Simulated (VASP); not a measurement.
A run of VASP 6.6.1 is set up as follows.

INCAR

```
PREC = Accurate
ENCUT = 600
EDIFF = 1E-7
ISMEAR = 0
SIGMA = 0.1
LREAL = False
LASPH = True
NELM = 100
ALGO = Normal
ISIF = 3
LWAVE = False
LCHARG = False
GGA = PE
IBRION = 2
NSW = 90
EDIFFG = -0.04
```

The input KPOINTS:

```
Automatic mesh
0
Gamma
  9 9 2
```

POSCAR

```
Mn
1.0
    2.8767339869      0.0000000000      0.0000000000
   -1.4383669934      2.4913247126      0.0000000000
    0.0000000000      0.0000000000      7.8350072000
Mn
4
Direct
    0.0000000000      0.0000000000      0.2500000000
    0.0000000000      0.0000000000      0.7500000000
    0.3333333333      0.6666666667      0.7500000000
    0.6666666667      0.3333333333      0.2500000000
```

Potentials or basis: VASP PAW PBE potentials, release 64 (Mn_pv).

Command:

```console
$ cat potpaw_PBE.64/Mn_pv/POTCAR > POTCAR
$ mpirun -np 1 vasp_std > vasp.out
```

(1) Predict the space group after relaxing (to 0.05 Å).

(2) What does it give for the relaxed cell?

(3) Predict the band gap on the k mesh.

(4) Predict the relaxed volume.

Results:

(1) P6_3/mmc (No. 194).

(2) a = 3.694 Å, b = 3.694 Å, c = 4.400 Å, α = 90.00°, β = 90.00°, γ = 120.00°.

(3) none (metal or under the smearing width).

(4) 13.00 Å³/atom.

Caveat: the k mesh is coarse (spacing up to 0.40 Å⁻¹), so the values aren't converged; the run has no spin polarisation.

Timing: the PBE cell relaxation behind this (4 atoms in its input) took 10 min of wall time on one MPI rank of Intel Xeon 6975P-C (Granite Rapids). The host was shared with other jobs, which can slow a run.
